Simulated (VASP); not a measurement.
A run of VASP 6.6.1 is set up as follows.

The input INCAR:

```
SYSTEM = ThP
PREC = Accurate
ENCUT = 520
EDIFF = 1E-6
ISMEAR = 0
SIGMA = 0.05
LREAL = .FALSE.
LASPH = .TRUE.
NELM = 60
ALGO = Normal
ISIF = 2
LWAVE = .FALSE.
LCHARG = .TRUE.
GGA = PE
LELF = .TRUE.
LVHAR = .TRUE.
NBANDS = 16
```

The input KPOINTS:

```
regular mesh
0
G
  10 10 10
  0 0 0
```

The input POSCAR:

```
ThP
1.0
    0.0000000000      2.9483751506      2.9483751506
    2.9483751506      0.0000000000      2.9483751506
    2.9483751506      2.9483751506      0.0000000000
Th P
1 1
Direct
    0.5000000000      0.5000000000      0.5000000000
    0.0000000000      0.0000000000      0.0000000000
```

Potentials or basis: VASP PAW PBE potentials, release 64 (Th, P).

Launch:

```sh
$ cat potpaw_PBE.64/Th/POTCAR potpaw_PBE.64/P/POTCAR > POTCAR
$ mpirun -np 1 vasp_std > vasp.out
```

Problem. What does it give for the band gap on the k mesh?

Solution. None (metal or under the smearing width).

Problem. Estimate the pressure.

Solution. -2.2 GPa.

Caveat: spin-orbit coupling is left out, which moves the levels of the heavy elements.

The PBE single point behind this (2 atoms in its input) took 32 s of wall time on one MPI rank of Intel Xeon 6975P-C (Granite Rapids). The host was shared with other jobs, which can slow a run.
